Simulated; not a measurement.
## From the elastic tensor of ErBi to moduli and sound speeds

Theory: DFT PBE, scalar-relativistic, plane waves, PAW, and for the lanthanide a 4f-in-core norm-conserving potential. Cutoff 770 eV, 16×16×16 k-points (Γ-centred), Fermi-Dirac smearing of 0.15 eV. No spin polarisation.

Space group Fm-3m (No. 225), cubic, a = 6.276 Å. Er is surrounded by 6 Bi at 3.14 Å; around Bi lie 6 Er at 3.14 Å.

The cell has the rock salt type, in a space group that the Crystallography Open Database lists for this formula; it was reached from a generator's guess. In a metal, frequencies and elastic constants depend on the k mesh and the smearing, soft modes and shear constants most. Spin–orbit coupling is left out, which matters for heavy elements.

Relaxed-ion constants (GPa, on the Cartesian axes of the calculation):
```
132.9  16.8  16.8   0.0   0.0   0.0
 16.8 132.9  16.8   0.0   0.0   0.0
 16.8  16.8 132.9   0.0   0.0   0.0
  0.0   0.0   0.0  20.9   0.0   0.0
  0.0   0.0   0.0   0.0  20.9   0.0
  0.0   0.0   0.0   0.0   0.0  20.9
```

Density 10.109 g/cm³; 2 atoms in 61.80 Å³.

With S = C⁻¹: B_V = (C11+C22+C33+2(C12+C13+C23))/9, G_V = (C11+C22+C33−C12−C13−C23+3(C44+C55+C66))/15, 1/B_R = S11+S22+S33+2(S12+S13+S23), 15/G_R = 4(S11+S22+S33−S12−S13−S23)+3(S44+S55+S66); Hill is their mean. Then v_l = √((B+4G/3)/ρ), v_t = √(G/ρ), v_m = [(2/v_t³+1/v_l³)/3]^(−1/3) and Θ = (ħ/k_B)·v_m·(6π²n/V)^(1/3) for n atoms in the volume V; E = 9BG/(3B+G), ν = (3B−2G)/(2(3B+G)) and A^U = 5G_V/G_R + B_V/B_R − 6.

```
Bulk modulus, Voigt / Reuss / Hill          : 55.5 / 55.5 / 55.5 GPa
Shear modulus, Voigt / Reuss / Hill         : 35.8 / 28.1 / 32.0 GPa
Young's modulus                             : 80 GPa
Poisson ratio                               : 0.259
Pugh ratio B/G                              : 1.74 (under 1.75, the rule of thumb for brittle)
Universal anisotropy index                  : 1.36
Longitudinal and transverse sound speeds    : 3116 and 1778 m/s
Debye temperature from the mean sound speed : 187 K
```

The lanthanide is trivalent by construction, without f bands, f moments or other valences.

Timing: the PBE elastic-constant run behind this (2 atoms in its input) took 8.7 min (wall time) on one thread of Arm Neoverse V1, with a peak memory of 1.5 GiB. Launch command: `dft run input.yaml --threads 1 --pin off --max-ram 2560MiB --backend cpu --events-out ev --progress --plain --runs-dir out`. The host was shared with other jobs. The program was a development build.
